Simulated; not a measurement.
# A plane-wave run on Ba4Si4N7

Input file of the program:

```yaml
crystal:
  lattice:
    - [5.709327, -0.094962, -0.008309]
    - [2.950907, -5.544162, -0.10281]
    - [0.011245, -0.131739, -7.548728]
  atoms:
    - { symbol: Ba, position: [0.334048, 0.323066, 0.932869] }
    - { symbol: Ba, position: [0.162256, 0.679931, 0.434529] }
    - { symbol: Ba, position: [0.659182, 0.665829, 0.071826] }
    - { symbol: Ba, position: [0.83167, 0.323301, 0.562608] }
    - { symbol: Si, position: [0.05099, 0.901855, 0.861631] }
    - { symbol: Si, position: [0.451723, 0.098473, 0.365243] }
    - { symbol: Si, position: [0.947518, 0.096931, 0.135654] }
    - { symbol: Si, position: [0.556418, 0.898162, 0.641848] }
    - { symbol: "N", position: [0.394043, 0.202354, 0.583938] }
    - { symbol: "N", position: [0.099265, 0.795337, 0.077561] }
    - { symbol: "N", position: [0.599, 0.791244, 0.420029] }
    - { symbol: "N", position: [0.89362, 0.210981, 0.915376] }
    - { symbol: "N", position: [0.346809, 0.814827, 0.755018] }
    - { symbol: "N", position: [0.661438, 0.19669, 0.250368] }
    - { symbol: "N", position: [0.849835, 0.803802, 0.75265] }
kpoints:
  mp_grid: { grid: [4, 4, 3], shift: [0.0, 0.0, 0.5] }
magnetization:
  spin_polarized: false
scf:
  occupations: { method: gaussian, width: 0.0177 }
  lower_state_search: "off"
  max_iter: 200
hamiltonian:
  pseudopotentials: { kind: paw }
  xc: { exchange: { rpbe: 0.72, rpw86: 0.28 }, correlation: pbe }
basis:
  ecutwfc: 420
  fft_grid_basis: typed
output:
  forces: true
  stress: true
  eigenvalues: true
  bader: true
  populations: true
  elf: true
  write_potential: true
  volumetric_format: npy
  dos:
    e_range: [-12, 8]
    de: 0.05
    projected: { site_lists: { Ba: [Ba], "N": ["N"], Si: [Si] } }
checkpoint:
  read: saved_state
```

The saved state is an earlier solution for the same cell, perhaps on another mesh. 

Output (shortened):

```
SCF iter   1: F=—  Δρ=5.00e-4  dr2=1.42e-4
SCF iter   2: F=—  Δρ=2.54e-4  dr2=2.83e-5
SCF iter   3: F=—  Δρ=6.87e-5  dr2=6.22e-6
SCF iter   4: F=—  Δρ=1.45e-5  dr2=4.74e-7
SCF iter   5: F=—  Δρ=9.63e-6  dr2=2.07e-7
SCF iter   6: F=-29171.2718 eV  Δρ=2.55e-6  dr2=6.88e-9
Free energy (F): -29171.2718 eV
Harris-Foulkes:  -29171.2718 eV  (|F-HF|=3.32e-8)
Internal energy: -29171.2707 eV  (E = F + TS)
E sigma→0 (E₀):  -29171.2712 eV
Entropy (-TS):   -0.0011 eV (-0.073 meV/atom)
Fermi energy:    12.4092 eV
--- Per-component energies (eV) ---
  E_band       = 73.3811
  E_kinetic    = 1803.4868
  E_local      = -2510.5958  (includes V_loc(G=0)·N_el)
  E_nonlocal   = 640.7423
  E_hartree    = 857.2891
  E_xc         = -1340.1838
  E_vxc        = -1292.5388  (∫ρ·V_xc dr)
  E_paw        = -23969.7358  (= ΣΔE_a)
  E_vpaw       = -282.2917  (= ΣTr[D̂ρ^β])
  E_aug_tail   = 0.0007  (compensation charges beyond the density's cutoff)
  E_ewald      = -4651.9626
  E_core_change = -0.3115  (= ΣΔE_core)
  E_smearing   = -0.0011  (= −TS)
--- Forces (eV/Å), atoms counted from 1 ---
  atom   1  Ba    -0.0410     0.0266    -0.1285
  atom   2  Ba    -0.1120     0.0430     0.0104
  atom   3  Ba     0.0914    -0.2128     0.1028
  atom   4  Ba     0.3311     0.1457     0.0865
  atom   5  Si    -0.3803     0.1804     1.3371
  atom   6  Si     0.1693    -1.7010     2.2777
  atom   7  Si     0.8921    -0.3230    -0.7828
  atom   8  Si    -0.9955     0.9780    -0.9122
  atom   9  N      0.1337    -1.4008     0.2596
  atom  10  N     -0.0412     1.9428    -0.9065
  atom  11  N      0.3853     0.9786    -0.6050
  atom  12  N     -0.0998    -0.9028     0.5008
  atom  13  N      0.1407     0.5588     0.3213
  atom  14  N     -1.4471    -0.4688    -1.1428
  atom  15  N      0.9733     0.1552    -0.4185
--- Stress (GPa, compression-positive) ---
        5.7153       1.7330       0.7370
        1.7330      14.0111      -2.1281
        0.7370      -2.1281      10.5639
  P = ⅓ Tr σ = 10.0967 GPa (100.967 kbar)
--- Löwdin populations: 15 sites ---
  site symbol       q [e]
     0     Ba      8.2191
     1     Ba      8.2168
     2     Ba      8.2180
     3     Ba      8.2108
     4     Si      2.8521
     5     Si      3.4028
     6     Si      3.3640
     7     Si      2.8415
     8      N      6.2348
     9      N      6.2474
    10      N      6.2511
    11      N      6.2450
    12      N      6.1682
    13      N      6.1409
    14      N      6.1667
  spilling = 0.0244 (of n_electrons = 91.0000)
--- Bader charges: 15 sites ---
  site symbol  charge [e]  shift [e]
     0     Ba      1.3748     0.0000
     1     Ba      1.3404     0.0000
     2     Ba      1.3603     0.0000
     3     Ba      1.3666     0.0000
     4     Si      3.0822     0.0137
     5     Si      2.0035     0.0102
     6     Si      2.1030     0.0102
     7     Si      3.0921     0.0128
     8      N     -2.2584     0.0073
     9      N     -2.2698     0.0070
    10      N     -2.2518     0.0068
    11      N     -2.2356     0.0067
    12      N     -2.2518     0.0064
    13      N     -2.2067     0.0065
    14      N     -2.2490     0.0062
```

Total energies depend on the potentials used, so only differences within one code and one set of settings carry meaning.

Origin: a cell with a point defect, so it need not be a known compound. Caveats: odd electron count without spin polarisation, so a magnetic state may lie lower; the k mesh is coarse if the cell is a metal; atoms or cell far from equilibrium; forces of this functional can be a tenth off on these datasets.

The run behind this (15 atoms in its input) needed 4 min on one thread (processor not recorded). The program was a development build.
